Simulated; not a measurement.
MoSe2, 3 atoms in the cell. It takes space group R-3m (No. 166, trigonal). Conventional cell: a = 3.864 Å, b = 3.864 Å, c = 17.524 Å, α = 90.00°, β = 90.00°, γ = 120.00°. Mo (site symmetry -3m) has 6 Se at 2.65 Å as nearest neighbours. Around Se (site symmetry 3m) lie 3 Mo at 2.65 Å. The cell was built by a generator and needn't be a form met in nature.

```yaml
Program: an electronic-structure code
Task: single point
Functional: PBEsol
Potentials_or_basis: built-in PAW
Cutoff: "420 eV (not typed: the program's choice for these potentials)"
k_mesh: 6 × 6 × 6
Occupations: gaussian, width 0.05 eV
Spin: collinear spin, ferromagnetic start
Starting_moments: "[1.0, 0.0, 0.0] μB"
Hubbard_terms: Mo d U = 3 eV
Hubbard_projectors: ortho-atomic (the default)
Double_counting: fll (the default)
```

Potentials or basis: built-in PAW.

The run is started by

```bash
$ dft run input.yaml --threads 2 --pin off --max-ram 5632MiB --backend cpu --events-out ev --progress --plain --runs-dir out
```

Hardware: 2 threads of Arm Neoverse V1, with other jobs on the host.

**Question.** How long does it take, and how much memory?

**Answer.** Wall time 10 s on 2 threads of Arm Neoverse V1 (shared host), peak memory 0.48 GiB. Counts: scf iterations 15, plane waves 1483, k points 32, bands 29.
